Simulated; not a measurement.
LuAs built on the zincblende prototype at its r2SCAN geometry, run in a plane-wave code at 2 levels of theory. Note: simulated data, non-magnetic, for a generated structure that need not be the stable one.

The PBE0 input:
```yaml
crystal:
  lattice:
    - [0.0, 3.1553796739, 3.1553796739]
    - [3.1553796739, 0.0, 3.1553796739]
    - [3.1553796739, 3.1553796739, 0.0]
  atoms:
    - { symbol: Lu, position: [0.0, 0.0, 0.0] }
    - { symbol: As, position: [0.25, 0.25, 0.25] }
kpoints:
  mp_grid: { grid: [6, 6, 6] }
  band_path:
    path:
      - [0.0, 0.0, 0.0]
      - [-0.5, -0.5, 0.0]
      - [-0.375, -0.375, 0.25]
      - [-0.375, 0.0, 0.375]
      - [0.0, 0.0, 0.5]
      - [-0.5, -0.25, 0.25]
      - [0.0, 0.5, 0.5]
    npoints: 1
hamiltonian:
  xc: pbe0
scf:
  occupations: { method: fixed }
  n_extra_bands: 4
output:
  forces: true
  stress: true
  eigenvalues: true
```

Main results, then, where recorded, the levels near the gap in eV from the Fermi energy (columns number the bands from 0), one row a point of the path (Γ, X, U, K, L, W, X):
```
Crystal: 2 atoms, lattice volume = 62.833 Å³
Symmetry: 24 space group operations
Space group: F-43m (ITA 216)
```
```
Basis set: ecut = 420 eV, 1243 PW (Γ)
k-points: 16 of 216 (time reversal used)
hybrid outer 1: dexx = +2.354e-2 eV, tail = 5.68e-4 eV
hybrid outer 2: dexx = +3.118e-6 eV, tail = 2.11e-7 eV, Δε = 4.42e-3 eV
hybrid outer 3: dexx = +3.538e-9 eV, tail = 1.97e-9 eV, Δε = 1.28e-4 eV, ΔF = 1.16e-17 eV/Å
hybrid SCF converged: 3 outer / 15 inner (+3 warm-up)
Free energy (F): -19589.387090 eV
Fermi energy:    6.923209 eV
--- Stress (GPa, compression-positive) ---
        1.027369       0.000000       0.000000
        0.000000       1.027369       0.000000
        0.000000       0.000000       1.027369
  P = ⅓ Tr σ = 1.0274 GPa (10.274 kbar)
```
```tsv
band_16	band_17	band_18	band_19	band_20	band_21	band_22
-6.612	-0.638	-0.638	-0.638	4.052	5.564	5.564
-6.631	-2.585	0.000	0.000	3.052	4.790	6.705
-6.631	-2.087	-0.975	-0.071	3.426	5.347	5.821
-6.631	-2.087	-0.975	-0.071	3.426	5.347	5.821
-6.629	-2.393	-0.332	-0.332	5.133	5.888	5.888
-6.632	-1.649	-1.466	-0.140	3.327	5.293	6.245
-6.631	-2.585	0.000	0.000	3.052	4.790	6.705
```

PBE0 gives a direct gap of 3.05 eV at X.

**Question.** In the first input these blocks are replaced (the band path and keys that only write files left aside):
```yaml
hamiltonian:
  xc: hf
```
What comes out?

**Answer.**
```
Basis set: ecut = 420 eV, 1243 PW (Γ)
k-points: 16 of 216 (time reversal used)
hybrid outer 1: dexx = +1.202e0 eV, tail = 1.10e-1 eV
hybrid outer 2: dexx = +3.305e-3 eV, tail = 6.86e-4 eV, Δε = 1.32e-1 eV
hybrid outer 3: dexx = +3.435e-5 eV, tail = 4.54e-6 eV, Δε = 1.90e-2 eV
hybrid outer 4: dexx = +7.283e-7 eV, tail = 1.13e-7 eV, Δε = 1.01e-3 eV
hybrid outer 5: dexx = +7.296e-9 eV, tail = 7.64e-9 eV, Δε = 1.77e-4 eV, ΔF = 1.39e-17 eV/Å
hybrid SCF converged: 5 outer / 20 inner (+4 warm-up)
Free energy (F): -19428.687018 eV
Fermi energy:    5.422834 eV
--- Stress (GPa, compression-positive) ---
        7.731583       0.000000       0.000000
        0.000000       7.731583       0.000000
        0.000000       0.000000       7.731583
  P = ⅓ Tr σ = 7.7316 GPa (77.316 kbar)
```
```tsv
band_16	band_17	band_18	band_19	band_20	band_21	band_22
-12.946	-0.554	-0.554	-0.554	9.173	11.394	11.394
-11.572	-2.991	0.000	0.000	7.773	10.083	12.672
-11.606	-2.369	-1.115	-0.012	8.332	10.730	11.612
-11.606	-2.369	-1.115	-0.012	8.332	10.730	11.612
-11.931	-2.845	-0.183	-0.183	10.477	11.555	11.555
-11.575	-1.792	-1.694	-0.163	8.251	10.769	12.300
-11.572	-2.991	0.000	0.000	7.773	10.083	12.672
```
The Hartree-Fock gap is direct at X: 7.77 eV. At this geometry Hartree-Fock finds +7.7 GPa, compression counted positive: its own equilibrium volume is larger. The stress of a hybrid is loosely converged here.

Totals of different functionals can't be compared.

Spin-orbit coupling is left out.

The meshes of the hybrids are coarse, so their gaps aren't converged to the digits shown.

Timing: 5 timed runs behind this (inputs of 2 atoms) took 9.6 s to 4.1 min of wall time each (median 27 s), on 2 threads of Arm Neoverse N1. Among them: PBE band structure, 9.6 s; PBE relaxation, 22 s; r2SCAN relaxation, 27 s; PBE0 single point, 3.8 min. Launch command: `dft run input.yaml --threads 2 --pin off --max-ram 2211MiB --backend cpu --events-out ev --progress --plain --runs-dir out`. The times give a sense of scale, and aren't a controlled comparison. The hosts were shared, so the times are rough. The program was a development build.
